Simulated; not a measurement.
The calculation used DFT PBE, scalar-relativistic, plane waves, PAW. All cells share a 420 eV cutoff and Γ-centred k meshes spaced at most about 0.3 Å⁻¹ (2π included). No spin polarisation.

Temperature and zero-point effects are left out.

Two forms of MgSe were relaxed alike.

A.

Space group P6_3/mmc (No. 194). a = 3.875 Å, b = 3.875 Å, c = 6.451 Å, α = 90.00°, β = 90.00°, γ = 120.00°
```json
{"atom": "Mg", "site": "2a", "symmetry": "-3m.", "x": "0.0000", "y": "0.0000", "z": "0.0000"}
{"atom": "Se", "site": "2c", "symmetry": "-6m2", "x": "0.3333", "y": "0.6667", "z": "0.2500"}
```

B.

Space group P6_3/mmc (No. 194). a = 4.537 Å, b = 4.537 Å, c = 5.639 Å, α = 90.00°, β = 90.00°, γ = 120.00°
```
atom  site  symmetry       x       y       z
  Mg    2d      -6m2  0.3333  0.6667  0.7500
  Se    2c      -6m2  0.3333  0.6667  0.2500
```

Question: Which form is favoured at zero pressure, and by what margin per atom?

Answer: A is lower, by 17 meV/atom. A has the nickel arsenide type, space group P6_3/mmc (No. 194), 21.0 Å³/atom and a gap of 2.25 eV on its mesh; B has space group P6_3/mmc (No. 194), 25.1 Å³/atom and a gap of 1.96 eV. Counting Se atoms around Mg (those within 1.25 times the shortest such distance or 1.15 times the sum of covalent radii), A has Mg 6 and B has Mg 5. The denser one is the lower, and pressure would at first widen the difference. In A, around Mg lie 6 Se at 2.76 Å and 2 Mg at 3.23 Å; Se is surrounded by 6 Mg at 2.76 Å. In B, Mg has 3 Se at 2.62 Å and 2 Se at 2.82 Å; Se has 3 Mg at 2.62 Å and 2 Mg at 2.82 Å. Both come from invented guesses. The lowest form computed isn't among them: it has the wurtzite type, space group P6_3mc (No. 186), 26.9 Å³/atom, is reached from a Materials Project cell and lies 26 meV/atom below the best shown.

Kohn–Sham gaps at this level usually fall short of measured ones. Cells relaxed within their symmetry can be saddle points. Some structure types and database cells were kept out of the candidates from the start, so a known form may be missing.
